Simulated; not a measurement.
# Al, omega (AlB2-type): geometry optimisation

The calculation used DFT, BLYP, plane waves (420 eV) with PAW, scalar-relativistic. The PAW files were generated under PBE, with cores re-solved for the functional.

k-point mesh 8×8×11, Fermi-Dirac smearing 0.1 eV, no spin polarisation. Cell and atoms relax.

Starting structure:

```
Al
1.0
     4.54395    0.00000    0.00000
    -2.27197    3.93517    0.00000
     0.00000    0.00000    2.78544
Al
3
Cartesian
  0.0000 0.0000 0.0000
  0.0000 2.6234 1.3927
  2.2720 1.3117 1.3927
```

Q: What cell does the relaxation end in?

A: P6/mmm with a = 4.675 Å, c = 2.931 Å (c/a = 0.627); 18.49 Å³ per atom against 16.60 at the start (11.4 %).

Q: How much energy does the relaxation gain?

A: 35.0 meV per atom.

Timing: the BLYP relaxation behind this (3 atoms in its input) took 6.1 s (wall time) on 2 threads of Arm Neoverse V2. The host was shared, so the time is rough. The program was a development build.
